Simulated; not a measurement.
The elements of this relaxed trial crystal are hidden behind letters.

```
lattice vectors (Å)
   2.2693   -3.9659    0.0000
   2.2693    3.9659    0.0000
   0.0000    0.0000    6.5243
fractional positions
X 0.5000 0.5000 0.0000
Z 0.1622 0.8378 0.0000
Z 0.3310 0.1694 0.6722
Z 0.8306 0.6690 0.3278
Z 0.8378 0.1622 0.0000
Z 0.6690 0.8306 0.6722
Z 0.1694 0.3310 0.3278
Q 0.5000 0.0000 0.3317
Q 0.0000 0.5000 0.6683
```

All numbers below come from DFT PBE, scalar-relativistic, plane waves, PAW. Plane waves to 420 eV, a 10×10×6 mesh through Γ for the 9-atom cell and 0.01 eV Gaussian smearing; no spin polarisation.

| Item | Value |
| --- | --- |
| Space group | C222 (No. 21) |
| Conventional cell | a = 4.539 Å, b = 7.932 Å, c = 6.524 Å |
| Volume per atom | 13.05 Å³ |
| Density | 5.83 g/cm³ |
| Energy over the elements | −0.412 eV/atom |
| Gap on the 10×10×6 mesh of the 9-atom cell | 0.08 eV |

Energies are uncorrected and count from the elements' standard states at the same level.

Task: X is a d-block element of period 4, Z is a p-block element of period 3 and Q is a d-block element of period 5. Which elements are they?

Result: X = Cr, Z = Si, Q = Mo, so the formula is CrSi6Mo2. Density times volume gives a mean mass of 5.83 × 13.05/1.6605 = 45.8 u per atom, and this set has 45.8 u. Cr has 10 Si at 2.50–2.68 Å and 4 Mo at 3.15 Å; Si on a site of symmetry 2 has 5 Si at 2.51–2.66 Å, 2 Mo at 2.54 Å, 3 Cr at 2.61–2.68 Å and 4 Si at 3.09–3.16 Å; Mo has 10 Si at 2.54–2.64 Å, 2 Cr at 3.15 Å and 2 Mo at 3.16 Å; 1 more site not described. Other sets within the hints have nearly the same mass, so mass alone doesn't settle it; this one was computed.

Kohn–Sham gaps at this level usually fall short of measured ones. Trial moments died out on the coarse mesh, so the last step has no spin; another magnetic start might hold. A later test with randomly moved atoms came back to the same energy, though modes that don't fit the test's cell weren't probed.

Wall times with 9 atoms in the input, where recorded: PBE single point, 32 s; PBE cell relaxation (2 runs), 74 s to 1.7 min each. They ran on 4 threads of Arm Neoverse V1. Launch command: `dft run input.yaml --threads 4 --pin off --max-ram 8192MiB --backend cpu --events-out ev --progress --plain --runs-dir out`. This isn't a like-for-like benchmark. The hosts were shared, so the times are rough. The program was a development build.
